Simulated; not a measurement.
This Ta3Si3N structure is the end of a relaxation. The cell was found from a structure generator's guess, not taken from experiment.

Method: DFT PBE, scalar-relativistic, plane waves, PAW. Cutoff 420 eV, Γ-centred mesh, Gaussian smearing, no spin polarisation.

```
Ta Si N
1.0
     2.94088    1.69792    3.62196
    -2.94088    1.69792    3.62196
     0.00000   -3.39584    3.62196
Ta Si N
3 3 1
Direct
  0.84324 0.15676 0.50000
  0.50000 0.84324 0.15676
  0.15676 0.50000 0.84324
  0.67551 0.32449 0.00000
  0.00000 0.67551 0.32449
  0.32449 0.00000 0.67551
  0.50000 0.50000 0.50000
```

The zero of energy is the elements' standard structures at the same level (N₂ as a molecule); no fitted shifts are applied.

(1) What space group does it have?

(2) What is its formation energy per atom?

(3) Is it a metal?

## Answers

(1) R32 (No. 155). Conventional cell: a = 5.882 Å, c = 10.866 Å. Ta is surrounded by 1 N at 2.02 Å and 6 Si at 2.61–2.73 Å; around Si lie 6 Ta at 2.61–2.73 Å and 2 N at 2.69 Å; N has 3 Ta at 2.02 Å and 6 Si at 2.69 Å.

(2) −0.16 eV/atom.

(3) Yes, bands cross the Fermi level on the 6×6×6 mesh.

The last run used a 6×6×6 mesh for its 7-atom cell and Gaussian smearing of 0.10 eV. These runs have no spin–orbit coupling, which can matter for Ta. Symmetry constrained the relaxation, so the result can be a saddle point. Another cell of the same search, in R3m, lies 215 meV/atom lower, so this cell isn't the stable form at this level.

Wall-clock times with 7 atoms in the input, where recorded: PBE single point (2 runs), 38 to 39 s each; PBE cell relaxation (3 runs), 35 to 60 s each. They ran on one thread of Intel Xeon Platinum 8259CL (Skylake/Cascade Lake). Launch command: `dft run input.yaml --threads 1 --pin off --max-ram 2560MiB --backend cpu --events-out ev --progress --plain --runs-dir out`. This isn't a like-for-like benchmark. The hosts were shared, and the program was a development build.
